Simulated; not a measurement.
Level of theory: DFT PBE, scalar-relativistic, plane waves, PAW. Cutoff 420 eV, Γ-centred meshes of about 0.25 Å⁻¹ or finer for metals and 0.3 Å⁻¹ for insulators (2π included), Gaussian smearing. No spin polarisation.

These are static total energies at zero pressure.

Two forms of Hg₂O were relaxed alike.

A. Space group Fmmm (No. 69), orthorhombic, a = 6.133 Å, b = 10.235 Å, c = 11.448 Å. Around Hg lie 2 O at 2.31 Å and 1 Hg at 2.64 Å; O is surrounded by 4 Hg at 2.31 Å.

B. Space group P-3m1 (No. 164), trigonal, a = 3.523 Å, c = 5.037 Å. Hg is surrounded by 3 O at 2.50 Å and 3 Hg at 2.95 Å; O has 6 Hg at 2.50 Å.

Question: Which form is favoured at zero pressure, and by what margin per atom?

Answer: A is lower, by 7 meV/atom. A has space group Fmmm (No. 69), 29.9 Å³/atom and no gap on its mesh; B has the anti-cadmium iodide type, space group P-3m1 (No. 164), 18.0 Å³/atom and no gap. Counting O atoms around Hg (those within 1.25 times the shortest such distance or 1.15 times the sum of covalent radii; the shortest distance is added where it is long for a bond), A has Hg 2 and B has Hg 3 from 2.5 Å. Both come from trial cells of a structure search, whose lowest cell (C2, 22.5 Å³/atom) lies 78 meV/atom below the lower of the two.

For metals, differences of a few meV/atom aren't resolved. No dispersion correction is applied, so the spacing and binding between layers, chains or molecules are poorly described (Fmmm), and this can change margins and order among such cells. These runs have no spin–orbit coupling, which can matter for Hg. Cells relaxed within their symmetry can be saddle points. Some structure types and database cells were kept out of the candidates from the start, so a known form may be missing.

Cost: 3 of the runs behind this (PBE cell relaxation; inputs of 3 to 6 atoms) took 49 s to 15 min of wall time each, on one thread of Arm Neoverse V1. Launch command: `dft run input.yaml --threads 1 --pin off --max-ram 2560MiB --backend cpu --events-out ev --progress --plain --runs-dir out`. The hosts were shared with other jobs. The program was a development build.
